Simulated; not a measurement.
Two free-standing sheets computed with a PAW code: InSe (GaSe-type monolayer, relaxed with r2SCAN, a = 4.037 Å); TlS (GaSe-type monolayer, relaxed with r2SCAN, a = 4.001 Å). Levels count from the vacuum; they are Kohn-Sham or hybrid levels of free sheets, without interface dipoles, strain from stacking or quasiparticle shifts. Simulated, non-magnetic, generated structures, which need not be known phases.

```json
{"level": "PBE", "InSe valence top (eV)": "-5.92", "InSe conduction bottom (eV)": "-4.40", "TlS valence top (eV)": "-6.34", "TlS conduction bottom (eV)": "-5.53"}
{"level": "r2SCAN", "InSe valence top (eV)": "-6.21", "InSe conduction bottom (eV)": "-4.27", "TlS valence top (eV)": "-6.61", "TlS conduction bottom (eV)": "-5.58"}
{"level": "HSE06", "InSe valence top (eV)": "-6.46", "InSe conduction bottom (eV)": "-4.16", "TlS valence top (eV)": "-6.89", "TlS conduction bottom (eV)": "-5.47"}
{"level": "HSE06+SOC", "InSe valence top (eV)": "-6.42", "InSe conduction bottom (eV)": "-4.16", "TlS valence top (eV)": "-6.87", "TlS conduction bottom (eV)": "-5.43"}
{"level": "PBE0", "InSe valence top (eV)": "-6.81", "InSe conduction bottom (eV)": "-3.86", "TlS valence top (eV)": "-7.24", "TlS conduction bottom (eV)": "-5.19"}
```

**Question.** Work out the band offsets of the pair with HSE06+SOC.

**Answer.** Valence offset: -6.42 − (-6.87) = 0.45 eV, with InSe on top. Conduction offset: |-4.16 − (-5.43)| = 1.27 eV, with TlS lower.

**Question.** Which type of alignment is that, and where do carriers collect?

**Answer.** Type II: holes collect in InSe and electrons in TlS, across an interlayer gap of -5.43 − (-6.42) = 0.99 eV. All levels in the table give this type.

**Question.** What is the lattice mismatch?

**Answer.** (4.001 − 4.037)/4.037 = -0.9 %, small enough for a commensurate stack with little strain.

**Question.** Do the edges of InSe straddle the water redox levels at pH 0, −4.44 and −5.67 eV?

**Answer.** The conduction bottom, -4.16 eV, lies 0.28 eV above H⁺/H₂, and the valence top, -6.42 eV, 0.75 eV below O₂/H₂O: yes, before overpotentials and solvation.

Only the levels marked +SOC include spin-orbit coupling.

Where an edge lies off the special points, it is a point of the mesh or the k point where a search put PBE's edge or least direct gap, reused for the other functionals, whose own edges may lie a little apart; PBE's own value is read along its path and can be a few hundredths of an eV high.

The meshes of the hybrids are coarse, so their gaps aren't converged to the digits shown.

Run times: 7 of the runs behind this (inputs of 4 atoms) took 19 s to 3.8 min of wall time each (median 39 s), on 2 threads of AMD EPYC 7R13 (Zen 3), plus one NVIDIA H100 GPU for 5 of the runs. Among them: PBE band structure, 19 s on 2 threads; r2SCAN single point, 27 s on 2 threads; PBE relaxation, 29 s on one NVIDIA H100 GPU, with 2 threads; r2SCAN relaxation, 39 s on one NVIDIA H100 GPU, with 2 threads; PBE0 single point, 71 s on one NVIDIA H100 GPU, with 2 threads; HSE06 single point, 96 s on one NVIDIA H100 GPU, with 2 threads. Each time covers all that its run computed. The hosts were shared, and the program was a development build.
